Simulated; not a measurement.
**An O–O split interstitial in spinel ZnAl2O4, 57 atoms, charge 0**

Wanted: geometry and frontier levels of the defect cell, compared across PBEsol and HSE06.

Method: density functional theory, PAW datasets, plane waves.

### Step 1. The starting cell

57 atoms (8 Zn, 16 Al, 33 O); a = 8.091 Å, b = 8.091 Å, c = 8.091 Å, α = 90.00°, β = 90.00°, γ = 90.00°. All atoms were shaken off their sites by about 0.02 Å along each axis. Defect site 1: (0.486, 0.486, 0.264).

Plan of the steps: (2) PBEsol relaxation at the single k point (¼, ¼, ¼), on 8 threads of Intel Xeon 6975P-C; (3) HSE06 single point at the single k point (¼, ¼, ¼), on 8 threads of Intel Xeon 6975P-C.

### Step 2. PBEsol relaxation in the fixed cell

in.yaml

```yaml
crystal:
  lattice:
    - [8.090807, 0.000000, 0.000000]
    - [0.000000, 8.090807, 0.000000]
    - [0.000000, 0.000000, 8.090807]
  atoms:
    - { symbol: Zn, position: [0.873231, 0.374325, 0.373495] }
    - { symbol: Zn, position: [0.380197, 0.872905, 0.375457] }
    - { symbol: Zn, position: [0.378128, 0.376242, 0.874456] }
    - { symbol: Zn, position: [0.125487, 0.122052, 0.124622] }
    - { symbol: Zn, position: [0.875888, 0.876467, 0.877553] }
    - { symbol: Zn, position: [0.628379, 0.626156, 0.125548] }
    - { symbol: Zn, position: [0.621073, 0.118730, 0.625265] }
    - { symbol: Zn, position: [0.125833, 0.622882, 0.622452] }
    - { symbol: Al, position: [0.500584, 0.000918, 0.998711] }
    - { symbol: Al, position: [0.745566, 0.249665, 0.997588] }
    - { symbol: Al, position: [0.751263, 0.001697, 0.249249] }
    - { symbol: Al, position: [0.999666, 0.500465, 0.996231] }
    - { symbol: Al, position: [0.250396, 0.750781, 0.004540] }
    - { symbol: Al, position: [0.002122, 0.003737, 0.496355] }
    - { symbol: Al, position: [0.499755, 0.502841, 0.499494] }
    - { symbol: Al, position: [0.250218, 0.250169, 0.497965] }
    - { symbol: Al, position: [0.249096, 0.498478, 0.249835] }
    - { symbol: Al, position: [0.499151, 0.245955, 0.251195] }
    - { symbol: Al, position: [0.747389, 0.748366, 0.500125] }
    - { symbol: Al, position: [0.249544, 0.998171, 0.749849] }
    - { symbol: Al, position: [0.746650, 0.500534, 0.749361] }
    - { symbol: Al, position: [0.999417, 0.753824, 0.251487] }
    - { symbol: Al, position: [0.998723, 0.250004, 0.748164] }
    - { symbol: Al, position: [0.501462, 0.751289, 0.752010] }
    - { symbol: O, position: [0.515384, 0.017260, 0.235727] }
    - { symbol: O, position: [0.737958, 0.236657, 0.237049] }
    - { symbol: O, position: [0.515637, 0.240713, 0.016537] }
    - { symbol: O, position: [0.735766, 0.009609, 0.011228] }
    - { symbol: O, position: [0.016669, 0.517029, 0.240979] }
    - { symbol: O, position: [0.238811, 0.733464, 0.237346] }
    - { symbol: O, position: [0.012790, 0.737608, 0.012966] }
    - { symbol: O, position: [0.237041, 0.515023, 0.012825] }
    - { symbol: O, position: [0.014084, 0.012085, 0.733828] }
    - { symbol: O, position: [0.234681, 0.233489, 0.739500] }
    - { symbol: O, position: [0.013147, 0.239261, 0.513527] }
    - { symbol: O, position: [0.233548, 0.013692, 0.514154] }
    - { symbol: O, position: [0.265571, 0.263280, 0.269048] }
    - { symbol: O, position: [0.422625, 0.421115, 0.267046] }
    - { symbol: O, position: [0.485187, 0.263722, 0.480776] }
    - { symbol: O, position: [0.262793, 0.490391, 0.487143] }
    - { symbol: O, position: [0.511710, 0.514752, 0.735880] }
    - { symbol: O, position: [0.739730, 0.737377, 0.740726] }
    - { symbol: O, position: [0.516237, 0.736707, 0.513077] }
    - { symbol: O, position: [0.733391, 0.515638, 0.517139] }
    - { symbol: O, position: [0.766784, 0.767595, 0.262072] }
    - { symbol: O, position: [0.981187, 0.989609, 0.261807] }
    - { symbol: O, position: [0.990315, 0.768794, 0.487524] }
    - { symbol: O, position: [0.763460, 0.984391, 0.480488] }
    - { symbol: O, position: [0.762071, 0.269446, 0.764964] }
    - { symbol: O, position: [0.987337, 0.485003, 0.766359] }
    - { symbol: O, position: [0.981300, 0.265873, 0.989212] }
    - { symbol: O, position: [0.762362, 0.481654, 0.987633] }
    - { symbol: O, position: [0.263802, 0.762742, 0.761056] }
    - { symbol: O, position: [0.487264, 0.987226, 0.765292] }
    - { symbol: O, position: [0.484634, 0.760910, 0.979997] }
    - { symbol: O, position: [0.265144, 0.988955, 0.983135] }
    - { symbol: O, position: [0.547295, 0.550091, 0.262828] }
  symmetry: { detect: false }
kpoints:
  mp_grid: { grid: [1, 1, 1], shift: [0.25, 0.25, 0.25] }
hamiltonian:
  xc: pbesol
scf:
  occupations: { method: fermi_dirac, width: 0.01 }
relax:
  f_tol: 0.03
  max_steps: 80
  escape_saddle: false
  adjacent_minimum: "off"
output:
  forces: true
  eigenvalues: true
  populations: true
```

The run is started by

```console
$ dft run in.yaml --threads 8 --pin off --max-ram 13300MiB --runs-dir r --events-out ev --progress --plain
```

What it wrote:

```text
Pseudopotentials: kind: paw
Functional definition: PBEsol
  exchange = pbesol_x
  correlation = pbesol_c
Crystal: 57 atoms, lattice volume = 529.634 Å³
Basis set: ecut = 420 eV, 10395 PW (Γ), exchange–correlation on 120×120×120 points (8 copies of the dense FFT grid, shifted against one another)
Bands: 228, of which v1, the nominal top of the filled ones, is band 171 counted from 1 (170 counted from 0)
Symmetry: 1 space group operations
k-points: 1
Non-local potential: Zn, projectors of the file, l = 0: 2, l = 1: 2, l = 2: 3, l = 3: 1
Non-local potential: Al, projectors of the file, l = 0: 2, l = 1: 2, l = 2: 1
Non-local potential: O, projectors of the file, l = 0: 2, l = 1: 2, l = 2: 1
PAW form: soft (Blöchl's): semilocal exchange-correlation on the pseudo side does not see the compensation charge
PAW frozen core: Zn, regenerated for the run's functional, and the local potential with it (the file was generated under x = pbe(κ = 0.804, μ = 0.2195149727645171), c = pbe(β = 0.06672455060314922))
PAW frozen core: Al, regenerated for the run's functional, and the local potential with it (the file was generated under x = pbe(κ = 0.804, μ = 0.2195149727645171), c = pbe(β = 0.06672455060314922))
PAW frozen core: O, regenerated for the run's functional, and the local potential with it (the file was generated under x = pbe(κ = 0.804, μ = 0.2195149727645171), c = pbe(β = 0.06672455060314922))
PAW one-centre angular grid: Zn, 590 points (default); XC on 64 Gauss nodes
PAW one-centre angular grid: Al, 110 points (default); XC on 64 Gauss nodes
PAW one-centre angular grid: O, 110 points (default); XC on 64 Gauss nodes
Initial density: superposition of atomic densities (neutral atoms: chi_scale 0, normalization atom), corrected by the library's trained network
Initial wavefunctions: pseudopotential atomic-orbital guess
Functional: x = pbesol(κ = 0.804, μ = 0.12345679012345678), c = pbesol(β = 0.046)
SCF iter   1: F=—  HF=-53204.312105 eV  |F-HF|=—  |Δ(HF+E_count)|=         —  Δρ=1.63e-2  dr2=1.08e0  ethr=1.77e-3  ⟨swp⟩=6.0  Hψ=999  notcnv=0  defer=36
preconditioner: auto → Resta (q_TF=auto, 2.536 Å⁻¹)  ε∞=4.6  [insulator: Δε(μ)=4.418 eV  Ē_g=15.744 eV  σ=0.010 eV  W_gap=1.00  n_scr=146 (ndim 8)  ℏωp=29.8 eV  f_vac=0.000  D(μ)=0.00/eV (n_scr^D=0)  ε∞_Penn≈4.6]
SCF iter   2: F=—  HF=-53204.013097 eV  |F-HF|=—  |Δ(HF+E_count)|=   2.99e-1  Δρ=4.79e-3  dr2=1.23e-1  ethr=3.16e-4  ⟨swp⟩=3.0  Hψ=423  notcnv=0  defer=48
SCF iter   3: F=—  HF=-53203.983107 eV  |F-HF|=—  |Δ(HF+E_count)|=   3.00e-2  Δρ=1.49e-3  dr2=8.64e-3  ethr=3.59e-5  ⟨swp⟩=2.0  Hψ=327  notcnv=0  defer=48
SCF iter   4: F=—  HF=-53203.984240 eV  |F-HF|=—  |Δ(HF+E_count)|=   1.13e-3  Δρ=6.59e-4  dr2=1.97e-3  ethr=2.53e-6  ⟨swp⟩=2.0  Hψ=328  notcnv=0  defer=48
SCF iter   5: F=—  HF=-53203.983847 eV  |F-HF|=—  |Δ(HF+E_count)|=   3.93e-4  Δρ=1.31e-4  dr2=1.26e-4  ethr=5.76e-7  ⟨swp⟩=2.0  Hψ=327  notcnv=0  defer=48
SCF iter   6: F=-53203.983851 eV  HF=-53203.983859 eV  |F-HF|=7.82e-6  |Δ(HF+E_count)|=   1.18e-5  Δρ=3.91e-5  dr2=8.13e-6  ethr=6.58e-9  ⟨swp⟩=15.0  Hψ=1496  notcnv=0
SCF 1 converged in 6 iterations: F = -53203.983851 eV  dr2 = 8.13e-6
relax step   1: F+E_penalty+E_count = -53203.98385081 eV  Δ(F+E_penalty+E_count) = +0.000e0 eV  max|allowed force component| = 1.686e1 eV/Å  Δτ_max = 0.0000 Å  (6 SCF iters, dr2 threshold 2.25e-5 eV, accepted)
[... from here on, the SCF cycles and remarks between the steps are left out ...]
relax step   2: F+E_penalty+E_count = -53207.99781246 eV  Δ(F+E_penalty+E_count) = -4.014e0 eV  max|allowed force component| = 8.087e0 eV/Å  Δτ_max = 0.1354 Å  (6 SCF iters, dr2 threshold 1.00e-4 eV, accepted)
relax step   3: F+E_penalty+E_count = -53210.42162720 eV  Δ(F+E_penalty+E_count) = -2.424e0 eV  max|allowed force component| = 3.239e0 eV/Å  Δτ_max = 0.1725 Å  (6 SCF iters, dr2 threshold 1.00e-4 eV, accepted)
relax step   4: F+E_penalty+E_count = -53210.79782005 eV  Δ(F+E_penalty+E_count) = -3.762e-1 eV  max|allowed force component| = 3.251e0 eV/Å  Δτ_max = 0.1516 Å  (6 SCF iters, dr2 threshold 1.00e-4 eV, accepted)
relax step   5: F+E_penalty+E_count = -53211.17663667 eV  Δ(F+E_penalty+E_count) = -3.788e-1 eV  max|allowed force component| = 1.192e0 eV/Å  Δτ_max = 0.2000 Å  (6 SCF iters, dr2 threshold 1.00e-4 eV, accepted)
relax step   6: F+E_penalty+E_count = -53211.56057423 eV  Δ(F+E_penalty+E_count) = -3.839e-1 eV  max|allowed force component| = 6.843e-1 eV/Å  Δτ_max = 0.2000 Å  (6 SCF iters, dr2 threshold 1.00e-4 eV, accepted)
relax step   7: F+E_penalty+E_count = -53211.58564212 eV  Δ(F+E_penalty+E_count) = -2.507e-2 eV  max|allowed force component| = 2.333e-1 eV/Å  Δτ_max = 0.0735 Å  (6 SCF iters, dr2 threshold 6.30e-5 eV, accepted)
relax step   8: F+E_penalty+E_count = -53211.60392870 eV  Δ(F+E_penalty+E_count) = -1.829e-2 eV  max|allowed force component| = 1.859e-2 eV/Å  Δτ_max = 0.0301 Å  (6 SCF iters, dr2 threshold 6.33e-6 eV, accepted)
relax step   9: F+E_penalty+E_count = -53211.60392910 eV  Δ(F+E_penalty+E_count) = -3.998e-7 eV  max|allowed force component| = 1.835e-2 eV/Å  Δτ_max = 0.0000 Å  (6 SCF iters, accepted)
SCF converged after 6 iterations
Free energy (F): -53211.603929 eV
Harris-Foulkes:  -53211.603929 eV  (|F-HF|=6.84e-10)
Internal energy: -53211.603929 eV  (E = F + TS)
E sigma→0 (E₀):  -53211.603929 eV
Fermi energy:    10.281958 eV
--- Per-component energies (eV) ---
  E_band       = 566.538649
  E_kinetic    = 7348.165175
  E_local      = -24888.002031  (includes V_loc(G=0)·N_el)
  E_nonlocal   = 6712.999239
  E_hartree    = 9951.388876
  E_xc         = -4160.986342
  E_vxc        = -4028.215812  (∫ρ·V_xc dr)
  E_paw        = -26681.726942  (= ΣΔE_a)
  E_vpaw       = -4481.266400  (= ΣTr[D̂ρ^β])
  E_aug_tail   = 0.079648  (compensation charges beyond the density's cutoff)
  E_ewald      = -21501.371118
  E_core_change = 7.849565  (= ΣΔE_core)
  E_smearing   = -0.000000  (= −TS)
  E_closure    = 0.000000  (closes the sum)
  Σ components = -53211.603929   (vs F -53211.603929, Δ=0.00e0)
--- Forces (eV/Å), atoms counted from 1 ---
  atom   1  Zn     0.00265497     0.00242833    -0.00243535
  atom   2  Zn     0.00218597     0.00295058    -0.00184579
  atom   3  Zn    -0.00219073    -0.00245357    -0.00465434
  atom   4  Zn     0.00140780     0.00122926    -0.00243508
  atom   5  Zn    -0.00752243    -0.00739570     0.01402816
  atom   6  Zn     0.00642846     0.00591948    -0.01670789
  atom   7  Zn    -0.00349891     0.00057024     0.00357256
  atom   8  Zn     0.00090361    -0.00373547     0.00327567
  atom   9  Al    -0.00297148     0.01030408    -0.00410648
  atom  10  Al     0.00009942     0.00074760    -0.00241977
  atom  11  Al     0.00431363    -0.00187378    -0.00190136
  atom  12  Al     0.00963636    -0.00276479    -0.00410507
  atom  13  Al     0.00024488     0.00022532    -0.00235676
  atom  14  Al     0.00426140     0.00398655     0.00295114
  atom  15  Al    -0.00300396    -0.00164165     0.01543428
  atom  16  Al    -0.00270582    -0.00278873    -0.00006761
  atom  17  Al    -0.01592671     0.00253333    -0.00055456
  atom  18  Al     0.00158163    -0.01518620    -0.00081927
  atom  19  Al     0.00883869     0.00886125    -0.00185254
  atom  20  Al    -0.00216308     0.00205802     0.00379458
  atom  21  Al    -0.00005041    -0.00460721     0.01126921
  atom  22  Al    -0.00319944     0.00454468    -0.00202606
  atom  23  Al     0.00218795    -0.00152984     0.00332408
  atom  24  Al    -0.00456919    -0.00016049     0.01226898
  atom  25  O     -0.00086455     0.00134774     0.00557651
  atom  26  O      0.00289154     0.00243368     0.00060043
  atom  27  O     -0.00174707    -0.00210901    -0.00102512
  atom  28  O      0.00234156    -0.00012360    -0.00317041
  atom  29  O      0.00082226    -0.00110967     0.00580510
  atom  30  O      0.00348021     0.00263933     0.00049620
  atom  31  O     -0.00040319     0.00265221    -0.00351653
  atom  32  O     -0.00185250    -0.00219486    -0.00135857
  atom  33  O      0.00108609     0.00127365    -0.00024638
  atom  34  O      0.00239011     0.00251667    -0.00293462
  atom  35  O     -0.00681445     0.00405085    -0.00644643
  atom  36  O      0.00416338    -0.00695847    -0.00658847
  atom  37  O     -0.00219722    -0.00180572     0.00600943
  atom  38  O     -0.00537538    -0.00487618    -0.01820554
  atom  39  O     -0.00179399     0.00445672     0.00244325
  atom  40  O      0.00532003    -0.00179239     0.00272887
  atom  41  O      0.00057449     0.00052864    -0.01835373
  atom  42  O      0.00042582     0.00063600    -0.00430588
  atom  43  O      0.00126584    -0.00208177     0.00410731
  atom  44  O     -0.00146806     0.00104475     0.00524148
  atom  45  O      0.00533609     0.00570910     0.01223927
  atom  46  O     -0.00176922    -0.00180900    -0.00047821
  atom  47  O     -0.00713317    -0.00671137    -0.00096708
  atom  48  O     -0.00700736    -0.00660894    -0.00098862
  atom  49  O     -0.00263647     0.00384808    -0.00252787
  atom  50  O     -0.00189371     0.00548681    -0.00015511
  atom  51  O     -0.00304570     0.00292907    -0.00389777
  atom  52  O     -0.00756099    -0.00126043     0.00336930
  atom  53  O      0.00441149    -0.00269344    -0.00217320
  atom  54  O      0.00561305    -0.00198798    -0.00022908
  atom  55  O     -0.00032438    -0.00734512     0.00301083
  atom  56  O      0.00294143    -0.00290145    -0.00410262
  atom  57  O      0.01394462     0.01065998     0.00839717
  max |Σ_I F_I| component: 6.52e-5 eV/Å
--- Band table (eV) ---
  k-point 0: bands = [... 159 lower levels ..., "6.9754", "6.9889", "6.9989", "7.0277", "7.0587", "7.1558", "7.1635", "7.2354", "7.3809", "7.4642", "8.0085", "8.1013", "12.4626", "13.5298", "13.7999", "13.8760", "14.1052", "14.4390", "14.6079", "14.6489", "14.8204", "15.6007", "15.7111", "15.7498", ... 45 higher levels ...]
--- Relaxed structure (9 steps of the walk, 9 accepted, 0 SCFs on fresh bases) ---
  F+E_penalty+E_count = -53211.60392910 eV   max|allowed force component| = 1.835e-2 eV/Å
  atoms:
    - { symbol: Zn, position: [0.8648658032484384, 0.3746644185771844, 0.37744572478567956] }
    - { symbol: Zn, position: [0.3742996477945722, 0.8651480863993248, 0.3774008506568186] }
[... 3 atoms left out ...]
    - { symbol: Zn, position: [0.6537437969556696, 0.6541164395136259, 0.1053139607635679] }
[... 8 atoms left out ...]
    - { symbol: Al, position: [0.5038142469613567, 0.5042843332198428, 0.5131335608518243] }
[... 1 atom left out ...]
    - { symbol: Al, position: [0.23347469199952597, 0.4916803652155809, 0.24523571119693183] }
    - { symbol: Al, position: [0.49135558149341113, 0.23384148189985532, 0.24530194319617984] }
[... 18 atoms left out ...]
    - { symbol: O, position: [0.25329457535557814, 0.25363642305427525, 0.26598469593456814] }
    - { symbol: O, position: [0.4528030010393901, 0.4531399546316383, 0.1921999179675965] }
    - { symbol: O, position: [0.4872522651482808, 0.2699447633726868, 0.4783742881591998] }
    - { symbol: O, position: [0.26945592365099413, 0.4875942462992261, 0.4783813629079189] }
[... 16 atoms left out ...]
    - { symbol: O, position: [0.5514462324630116, 0.5528869853172512, 0.29794933825431136] }
--- Löwdin populations: 57 sites ---
  site symbol       q [e]
     0     Zn     10.4877
     1     Zn     10.4877
     2     Zn     10.4843
     3     Zn     10.4831
     4     Zn     10.4892
     5     Zn     10.4611
     6     Zn     10.4895
     7     Zn     10.4895
     8     Al      1.8194
     9     Al      1.8070
    10     Al      1.8187
    11     Al      1.8194
    12     Al      1.8070
    13     Al      1.8159
    14     Al      1.8161
    15     Al      1.8134
    16     Al      1.7999
    17     Al      1.8001
    18     Al      1.8063
    19     Al      1.8159
    20     Al      1.8143
    21     Al      1.8186
    22     Al      1.8159
    23     Al      1.8143
    24      O      6.8826
    25      O      6.8779
    26      O      6.8827
    27      O      6.8871
    28      O      6.8826
    29      O      6.8778
    30      O      6.8872
    31      O      6.8827
    32      O      6.8832
    33      O      6.8817
    34      O      6.8803
    35      O      6.8802
    36      O      6.8874
    37      O      6.4399
    38      O      6.8673
    39      O      6.8674
    40      O      6.8826
    41      O      6.8882
    42      O      6.8830
    43      O      6.8830
    44      O      6.8832
    45      O      6.8888
    46      O      6.8834
    47      O      6.8833
    48      O      6.8841
    49      O      6.8845
    50      O      6.8832
    51      O      6.8802
    52      O      6.8840
    53      O      6.8845
    54      O      6.8803
    55      O      6.8832
    56      O      6.5161
  spilling = 0.008252 (of n_electrons = 342.000000)
```

It took 18 s on 8 threads of Intel Xeon 6975P-C, shared host; peak memory 1.1 GiB.

Recorded steps of the relaxation:

```
accepted step  energy change (eV)  largest force component (eV/Å)  SCF cycles
            1               0.000                          16.857           6
            2              -4.014                           8.087           6
            3              -6.438                           3.239           6
            4              -6.814                           3.251           6
            5              -7.193                           1.192           6
            6              -7.577                           0.684           6
            7              -7.602                           0.233           6
            8              -7.620                           0.019           6
            9              -7.620                           0.018           6
```

Largest shifts, less the median shift:

```
atom  shift (Å)      dx      dy      dz
 O38      0.711   0.241   0.262  -0.616
 Zn6      0.352   0.202   0.230  -0.174
 O57      0.277   0.031   0.026   0.274
 O27      0.172  -0.039  -0.142  -0.089
Al17      0.147  -0.129  -0.052  -0.047
 O32      0.138  -0.122  -0.025  -0.059
 O37      0.132  -0.102  -0.075  -0.035
Al18      0.129  -0.066  -0.095  -0.058
```

The shell about the placed atom O57 (Å):

```
atom  before (Å)  after (Å)  own shift (Å)
 O38       1.452      1.421          0.702
Al15       1.990      1.826          0.116
 Zn6       1.429      1.946          0.347
 O43       2.538      2.425          0.124
 O44       2.565      2.430          0.111
 O45       2.500      2.533          0.092
Al17       2.451      2.654          0.143
Al18       2.493      2.661          0.126
```

Spacing of the frontier levels at the single k point (¼, ¼, ¼): 4.36 eV (8.101 to 12.463 eV).

(Continued in part 2 of 2.)
